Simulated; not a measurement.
An input:

```yaml
crystal:
  lattice:
    - [5.6977656156, 0.0, 0.0]
    - [-2.8488828078, 4.9344097679, 0.0]
    - [0.0, 0.0, 3.4376000837]
  atoms:
    - { symbol: Pb, position: [1.0, 0.0, 0.0] }
    - { symbol: Pb, position: [0.3333333333, 0.6666666667, 0.5] }
    - { symbol: Pb, position: [0.6666666667, 0.3333333333, 0.5] }
hamiltonian:
  xc: rpbe
  pseudopotentials:
    kind: paw
    paw:
      Pb: "pseudopotentials/Pb.paw"
basis:
  ecutwfc: 420
  fft_grid_basis: typed
kpoints:
  mp_grid: { grid: [8, 8, 12], shift: [0, 0, 0] }
magnetization:
  spin_polarized: false
scf:
  occupations: { method: fermi_dirac, width: 0.1 }
output:
  stress: true
```

and its output:

```
Engine: dft, aarch64-unknown-linux-gnu
Pseudopotentials: kind: paw
Pseudopotential: Pb, paw, valence charge 14, recommended cutoff 420 eV (normal) 
Functional definition: RPBE
  parameter kappa = 0.804
  parameter beta = 0.06672455060314922
  exchange = rpbe_x(kappa = kappa, mu = beta*pi^2/3)
  correlation = pbe_c(beta = beta)
Crystal: 3 atoms, lattice volume = 96.649 Å³
Basis set: ecut = 420 eV, 1895 PW (Γ)
Bands: 25, of which v1, the nominal top of the filled ones, is band 21 counted from 1 (20 counted from 0)
Symmetry: 24 space group operations
Space group: P6/mmm (ITA 191), of the structure as read, at distance tolerance 4.6e-5 Å
k-points: 70 of 768
Non-local potential: Pb, projectors of the file, l = 0: 2, l = 1: 2, l = 2: 2, l = 3: 2
PAW form: soft (Blöchl's): semilocal exchange-correlation on the pseudo side does not see the compensation charge
PAW frozen core: Pb, regenerated for the run's functional, and the local potential with it (the file was generated under x = pbe(κ = 0.804, μ = 0.2195149727645171), c = pbe(β = 0.06672455060314922))
PAW one-centre angular grid: Pb, 590 points (default); XC on 64 Gauss nodes
Initial density: superposition of atomic densities (neutral atoms: chi_scale 0, normalization atom), corrected by the library's trained network
Initial wavefunctions: pseudopotential atomic-orbital guess
Functional: x = rpbe, c = pbe(β = 0.06672455060314922)
SCF iter   1: F=—  HF=-35764.882628 eV  |F-HF|=—  |Δ(HF+E_count)|=         —  Δρ=2.33e-3  dr2=6.31e-3  ethr=1.77e-3  ⟨swp⟩=8.8  Hψ=18925  notcnv=0  defer=21
automatic band count: the SCF goes on with 29 bands, as 25 were too few: the levels above may hold too much charge
SCF iter   2: F=—  HF=-35764.878520 eV  |F-HF|=—  |Δ(HF+E_count)|=   4.11e-3  Δρ=9.26e-4  dr2=1.60e-3  ethr=1.50e-5  ⟨swp⟩=2.2  Hψ=3853  notcnv=0  defer=21
SCF iter   3: F=—  HF=-35764.878283 eV  |F-HF|=—  |Δ(HF+E_count)|=   2.37e-4  Δρ=3.14e-4  dr2=2.58e-4  ethr=3.82e-6  ⟨swp⟩=2.2  Hψ=2952  notcnv=0  defer=21
SCF iter   4: F=—  HF=-35764.878259 eV  |F-HF|=—  |Δ(HF+E_count)|=   2.40e-5  Δρ=1.07e-4  dr2=7.51e-6  ethr=6.14e-7  ⟨swp⟩=3.0  Hψ=3572  notcnv=0  defer=21
SCF iter   5: F=—  HF=-35764.878260 eV  |F-HF|=—  |Δ(HF+E_count)|=   1.33e-6  Δρ=1.26e-5  dr2=1.82e-7  ethr=1.79e-8  ⟨swp⟩=2.0  Hψ=3398  notcnv=0  defer=21
SCF iter   6: F=-35764.878261 eV  HF=-35764.878261 eV  |F-HF|=2.26e-10  |Δ(HF+E_count)|=   8.84e-8  Δρ=3.27e-6  dr2=1.45e-8  ethr=2.38e-10  ⟨swp⟩=4.3  Hψ=5900  notcnv=0
SCF 1 converged in 6 iterations: F = -35764.878261 eV  dr2 = 1.45e-8
SCF converged after 6 iterations
Free energy (F): -35764.878261 eV
Harris-Foulkes:  -35764.878261 eV  (|F-HF|=2.26e-10)
Internal energy: -35764.833300 eV  (E = F + TS)
E sigma→0 (E₀):  -35764.855780 eV
Entropy (-TS):   -0.044960 eV (-14.987 meV/atom)
Fermi energy:    10.170075 eV
--- Per-component energies (eV) ---
  E_band       = -142.246355
  E_kinetic    = 864.829967
  E_local      = -3177.101465  (includes V_loc(G=0)·N_el)
  E_nonlocal   = 1048.104166
  E_hartree    = 1260.779842
  E_xc         = -662.328676
  E_vxc        = -395.217819  (∫ρ·V_xc dr)
  E_paw        = -31262.584146  (= ΣΔE_a)
  E_vpaw       = -1004.419508  (= ΣTr[D̂ρ^β])
  E_aug_tail   = 0.000148  (compensation charges beyond the density's cutoff)
  E_ewald      = -3836.767362
  E_core_change = 0.234227  (= ΣΔE_core)
  E_smearing   = -0.044960  (= −TS)
  E_closure    = 0.000000  (closes the sum)
  Σ components = -35764.878261   (vs F -35764.878261, Δ=0.00e0)
--- Stress (GPa, compression-positive) ---
        1.456201       0.000000       0.000000
       -0.000000       1.456201       0.000000
        0.000000       0.000000       1.388591
  P = ⅓ Tr σ = 1.4337 GPa (14.337 kbar)
```

The RPBE equation of state behind this (3 atoms in its input) took 6.1 s of wall time on 2 threads (processor not recorded). The program was a development build.
